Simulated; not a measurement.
# YP: a single-point run

Wanted: a converged single-point run for YP, and a check of what comes out. The structure is shown as the input types it. The cell is built on a prototype (zincblende) and needn't be the phase found in nature.

Computed with an electronic-structure code (density functional or hybrid calculation with the settings of its input, plane waves (as first typed), unless a step's input says otherwise).

2 further runs of the same task are left out: 2 that didn't finish.

### Step 1. The starting structure

The structure is cubic, space group F-43m (No. 216). Conventional cell: a = 6.290 Å, b = 6.290 Å, c = 6.290 Å, α = 90.00°, β = 90.00°, γ = 90.00°. Y (site symmetry -43m) has 4 P at 2.72 Å as nearest neighbours. Around P (site symmetry -43m) lie 4 Y at 2.72 Å.

Coordinates:

```
CELL_PARAMETERS angstrom
0.00000 3.14490 3.14490
3.14490 0.00000 3.14490
3.14490 3.14490 0.00000
ATOMIC_POSITIONS crystal
Y 0.00000 0.00000 0.00000
P 0.25000 0.25000 0.25000
```

### Step 2. The calculation

input.yaml

```yaml
crystal:
  lattice:
    - [0.0, 3.1448955956, 3.1448955956]
    - [3.1448955956, 0.0, 3.1448955956]
    - [3.1448955956, 3.1448955956, 0.0]
  atoms:
    - { symbol: "Y", position: [0.0, 0.0, 0.0] }
    - { symbol: P, position: [0.25, 0.25, 0.25] }
kpoints:
  mp_grid: { grid: [6, 6, 6] }
hamiltonian:
  xc: pbe
scf:
  occupations: { method: fixed }
  n_extra_bands: 4
  max_iter: 100
output:
  forces: true
  stress: true
  eigenvalues: true
basis:
  ecutwfc: 160
```

Launch:

```console
> dft run input.yaml --threads 4 --pin off --max-ram 3686MiB --backend cpu --events-out ev --progress --plain --runs-dir out
```

**Question.** How will this run end, and is anything wrong with its input?

This run ends as converged, with warnings (cutoff below recommended). Its log warns: «basis.ecutwfc = 160 eV is below the records' recommended 420 eV ...»

Look at the input: basis.ecutwfc is 160. The basis cutoff is far too low: the plane waves can't represent the orbitals near the cores. The potentials' recommended cutoff is 420 eV.

The test: delete basis.ecutwfc (the default then holds).

Of two timed runs behind this (inputs of 2 atoms), the shorter took 1.7 s of wall time and the longer 2.8 s, on 4 threads (processor not recorded). Among them: PBE single point, 2.8 s. The program was a development build.
